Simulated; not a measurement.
# Polymorphs of GaSbTeSe2

Theory: DFT PBE, scalar-relativistic, plane waves, PAW. All cells share a 420 eV cutoff and Γ-centred k meshes spaced at most about 0.3 Å⁻¹ (about 0.25 or finer for metals, 2π included). No spin polarisation.

Energies over the elements count from the elements' standard structures at the same level, with no fitted energy shifts.

These are static total energies at zero pressure. The comparison covers the computed candidates alone. The k mesh leaves some 4 meV/atom of noise in the energy of each metallic cell. No dispersion correction is applied, so the spacing and binding between layers, chains or molecules are poorly described (P3m1), and this can change margins and order among such cells. These runs have no spin–orbit coupling, which can matter for Sb and Te. The zero gap of I-4m2 may come from the functional, which often closes small gaps. The reference forms of Se and Te are held partly by dispersion forces, which this level lacks.

Invented guesses were relaxed alike, and ends that match in structure were merged. ΔE counts from the first row. Coordination counts Se or Te atoms around Ga and Sb (for each partner element, those within 1.25 times its shortest distance or 1.15 times the sum of covalent radii, where it is the nearest in units of that sum or under 1.3; a plus sign parts groups by distance over the sum of covalent radii; the shortest distance is added where it exceeds 1.18 times the sum of covalent radii). The ends were matched against large subsets of the Crystallography Open Database and the Materials Project, so a missing match doesn't prove that a structure is unreported.

```csv
#,reached from,type and space group,atoms,Å³/atom,coordination,ΔE (meV/atom),gap on mesh (eV),in databases
1,TbZnCuAs2 type (P3m1),P3m1 (No. 156),5,31.2,"Ga 4, Sb 6",0,0.00,no match
2,PrNiSnH2 type (P6_3/mmc),P6_3/mmc (No. 194),10,26.2,"Ga 2, Sb 2",456,0.00,no match
3,random cell,P-6m2 (No. 187),5,34.0,"Ga 3, Sb 6 from 3.1 Å",485,0.00,no match
4,NdFeCoSi2 type (I-4m2),I-4m2 (No. 119),5,27.8,"Ga 4, Sb 2+4",486,0.00,no match
5,random cell,P-6m2 (No. 187),5,47.1,"Ga 2, Sb 5",557,0.00,no match
6,SrNbNO2 type (P4/mmm),P4/mmm (No. 123),5,33.4,"Ga 4 from 3.8 Å, Sb 6",626,0.00,no match
7,ErBPd2Rh type (P4/mmm),P4/mmm (No. 123),5,26.9,"Ga 4, Sb 4 from 3.5 Å",665,0.00,no match
```

The lowest: Space group P3m1 (No. 156), trigonal, a = 4.074 Å, c = 10.856 Å. Ga is surrounded by 1 Se at 2.38 Å and 3 Se at 2.57 Å; Sb is surrounded by 3 Se at 2.96 Å and 3 Te at 2.98 Å; around Te lie 3 Sb at 2.98 Å; around Se on its first site lie 3 Ga at 2.57 Å; Se on its second site has 1 Ga at 2.38 Å and 3 Sb at 2.96 Å. Its energy over the elements is −0.32 eV/atom. Whether it is stable depends on the other phases of the system, which aren't compared here. An observed structure of this formula, if there is one, may be missing.

```cif
data_structure
_symmetry_space_group_name_H-M 'P 1'
_symmetry_Int_Tables_number 1
_cell_length_a 4.0741
_cell_length_b 4.0741
_cell_length_c 10.8564
_cell_angle_alpha 90.000
_cell_angle_beta 90.000
_cell_angle_gamma 120.000
_cell_volume 156.05
loop_
_atom_site_label
_atom_site_type_symbol
_atom_site_fract_x
_atom_site_fract_y
_atom_site_fract_z
_atom_site_occupancy
Ga1 Ga 0.00000 0.00000 0.38770 1
Sb1 Sb 0.66667 0.33333 0.77225 1
Te1 Te 0.33333 0.66667 0.94098 1
Se1 Se 0.66667 0.33333 0.29227 1
Se2 Se 0.00000 0.00000 0.60681 1
```

The second: Space group P6_3/mmc (No. 194), hexagonal, a = 5.180 Å, c = 11.262 Å. Ga is surrounded by 2 Se at 2.78 Å and 3 Sb at 2.99 Å; Sb is surrounded by 2 Se at 2.85 Å and 3 Ga at 2.99 Å; around Te lie 6 Se at 2.99 Å; Se is surrounded by 1 Ga at 2.78 Å, 1 Sb at 2.85 Å, 3 Te at 2.99 Å and 3 Se at 2.99 Å. Counting Se or Te atoms around Ga and Sb, the first has Ga 4, Sb 6 and the second has Ga 2, Sb 2. Shaken at random and relaxed again, row 1 came back. Cells without such a test can be saddle points. Some types were kept out of the candidates beforehand, so the set may lack a known form.
